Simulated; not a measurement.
The computed numbers are results of PBE, scalar-relativistic (no spin polarisation) in a plane-wave PAW code at 420 eV, Γ-centred 10×10×10 mesh, 0.05 eV Gaussian smearing; PAW files: the program's generated set soft_2.

A crystal of composition XSe, relaxed at this level of theory, gives this pattern between 10° and 80°.

Cu Kα1 powder pattern (kinematic, no thermal factors).
| 2θ (°) | relative intensity |
| --- | --- |
| 25.51 | 17 |
| 36.38 | 100 |
| 44.96 | 6 |
| 52.40 | 18 |
| 59.16 | 8 |
| 65.47 | 37 |
| 77.28 | 11 |

Q: Which lattice and cell does the pattern come from?

A: Cubic, space group Pm-3m (No. 221), a = 3.489 Å, b = 3.489 Å, c = 3.489 Å, α = 90.00°, β = 90.00°, γ = 90.00°. The line positions fix the lattice at most, not the space group, and lines under 1 % of the strongest aren't listed; this is the group of the computed cell.

A compound XSe has these computed properties.

| Property | Result |
| --- | --- |
| Band gap | zero (metallic) |
| Density of states at the Fermi level | 1.4 states/(eV·atom) |
| Bader charges | X 1.38; Se -1.38 e |
| f electrons (orthogonalised atomic orbitals) | X 13.99 |
| Formation energy from the elements (0 K, uncorrected) | -1.29 eV/atom |
| Bulk modulus (Birch–Murnaghan) | 83 GPa |
| Pressure derivative B0′ | 4.6 |

Sites: X on 1a, Se on 1b.

Q: Which element is X?
A. Ta
B. Hf
C. Lu
D. Yb

A: C. X is Lu, so the compound is LuSe.

This is a trial structure; measured cells of the compound in the Crystallography Open Database are in space group Fm-3m (rock salt).

No spin–orbit coupling, a notable omission for heavy elements. The cell is a metal with an odd number of electrons, and spin polarisation wasn't tried.

Cost: 8 of the runs behind this (PBE single point; inputs of 2 atoms) needed 2.4 to 12 s of wall time each (median 3 s), on 2 threads of Arm Neoverse V1. Launch command: `dft run input.yaml --threads 2 --pin off --max-ram 2662MiB --backend cpu --events-out ev --progress --plain --runs-dir out`. The hosts were shared with other jobs. The program was a development build.
